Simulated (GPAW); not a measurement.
## CoP in GPAW: convergence with convergence criteria

The system is CoP.

```
Co P
1.0
     0.00000    2.31079    2.31079
     2.31079    0.00000    2.31079
     2.31079    2.31079    0.00000
Co P
1 1
Direct
  0.50000 0.50000 0.50000
  0.00000 0.00000 0.00000
```

The cell was built by a generator and needn't be a form met in nature.

```yaml
Program: GPAW 26.7.0
Task: convergence study
Functional: RPBE
Potentials_or_basis: the program's PAW data sets (release 1.2.1) made for this functional
Cutoff: 600 eV
Basis: pw
k_mesh: 8 × 8 × 8
Occupations: fermi-dirac, width 0.05 eV
Spin: collinear spin, ferromagnetic start
Starting_moments: "[2.0, 0.0] μB"
```

These are the settings of the first run; the series varies convergence criteria, with any setting tied to it.

Hardware: 1 thread of Arm Neoverse N1 (shared host).

```csv
convergence criteria,"energy less the tightest run, at zero smearing (meV/atom)",SCF cycles,CPU time (s),peak memory (GiB)
density=0.001 energy=0.01 eigenstates=0.0001,0.00,11,30,0.15
default,0.00,14,37,0.15
density=1e-05 energy=1e-05,0.00,16,40,0.15
density=1e-05 forces=0.0001,0.00,17,42,0.15
density=1e-06 energy=1e-06 eigenstates=1e-10,0.00,17,43,0.15
```

Against the tightest run, the energy stays within 1 meV/atom from density=0.001 energy=0.01 eigenstates=0.0001 on. The tightest run that finished is the yardstick and may itself not be fully converged.

Caveat, for the tightest run too: the starting moments collapsed, and a magnetic state may lie lower.
